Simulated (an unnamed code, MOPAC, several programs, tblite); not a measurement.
Energy against volume for CaCd₂O₃ as one 6-atom ordering (I4/mmm) on the rocksalt lattice, at fixed shape and fractional coordinates, computed by several methods (PBE and r2SCAN, where shown, with plane waves in the unnamed code); the cell shown is that of r2SCAN. With free coordinates or axes held, a curve is too stiff, and on another method's shape its minimum isn't the method's own volume. The symmetry is I4/mmm (No. 139, tetragonal); a = 3.356 Å, c = 14.112 Å in the conventional setting, 13.25 Å³ an atom. Ca has 6 O at 2.37 Å; O has 5 Cd at 2.32–2.37 Å and 1 Ca at 2.37 Å; Cd has 6 O at 2.32–2.37 Å; O has 2 Cd at 2.37 Å and 4 Ca at 2.37 Å. The structure was generated, not taken from experiment, and needn't be the ground state; spin polarisation is off. Energies count from each curve's lowest point; fits are third-order Birch-Murnaghan.

```cif
data_structure
_symmetry_space_group_name_H-M 'I4/mmm'
_symmetry_Int_Tables_number 139
_cell_length_a 3.3563
_cell_length_b 3.3563
_cell_length_c 14.1123
_cell_angle_alpha 90.000
_cell_angle_beta 90.000
_cell_angle_gamma 90.000
_cell_volume 158.97
loop_
_atom_site_label
_atom_site_type_symbol
_atom_site_symmetry_multiplicity
_atom_site_Wyckoff_symbol
_atom_site_fract_x
_atom_site_fract_y
_atom_site_fract_z
_atom_site_occupancy
Ca1 Ca 2 a 0.00000 0.00000 0.00000 1
O1 O 4 e 0.50000 0.50000 0.33229 1
Cd1 Cd 4 e 0.00000 0.00000 0.33201 1
O2 O 2 b 0.50000 0.50000 0.00000 1
```

GFN1-xTB (tblite), on the shape of the cell shown, as a cluster of 108 atoms at the zone centre:
```
V (Å³/atom)  E (meV/atom)
     11.658         52.85
     12.453         13.30
     13.248          0.00
     14.043          5.67
     14.838         25.25
```
This method gives a far smaller gap than DFT in a full basis, or none.
V₀ = 13.37 Å³ an atom and B₀ = 61 GPa.

Task: r2SCAN, on the shape of its own relaxed cell, gives

| V (Å³/atom) | E (meV/atom) |
| --- | --- |
| 12.453 | 22.78 |
| 12.850 | 5.36 |
| 13.248 | 0.00 |
| 13.645 | 4.81 |
| 14.043 | 18.23 |

What equilibrium volume and bulk modulus follow?

Result: V₀ = 13.25 Å³ an atom and B₀ = 136 GPa.

PM7 (MOPAC), on the shape of the cell shown, as a cluster of 108 atoms at the zone centre:
```
V (Å³/atom)  E (meV/atom)
     11.658        730.05
     12.453        365.04
     13.248        152.51
     14.043         35.14
     14.838          0.00
```
The lowest point is an end point, so the minimum isn't bracketed.

GFN2-xTB (tblite), on the shape of the cell shown, as a cluster of 108 atoms at the zone centre:

| V (Å³/atom) | E (meV/atom) |
| --- | --- |
| 11.658 | 0.00 |
| 12.453 | 66.32 |
| 13.248 | 136.12 |
| 14.043 | 206.87 |
| 14.838 | 276.96 |

This method gives a far smaller gap than DFT in a full basis, or none.
The lowest point is an end point, so the minimum isn't bracketed.

light PBE (260 eV, its own mesh), on the shape of the cell shown:
```tsv
V (Å³/atom)	E (meV/atom)
12.188	80.64
12.718	31.46
13.248	0.00
13.778	0.48
14.308	14.19
14.838	24.80
```
The points scatter about a smooth fit, as a low cutoff and a light mesh can make them, so no fit is quoted.

The runs are scalar-relativistic, without spin-orbit coupling.

Wall-clock times, where recorded: PBE single point in the unnamed code (6 runs, 6 atoms), 0.9 to 1.3 s each on 2 threads; r2SCAN single point in the unnamed code (5 runs, 6 atoms), 12 to 15 s each on 2 threads. They ran on Arm Neoverse V2. Each time covers all that its run computed. The hosts were shared, so the times are rough. The unnamed code was a development build.
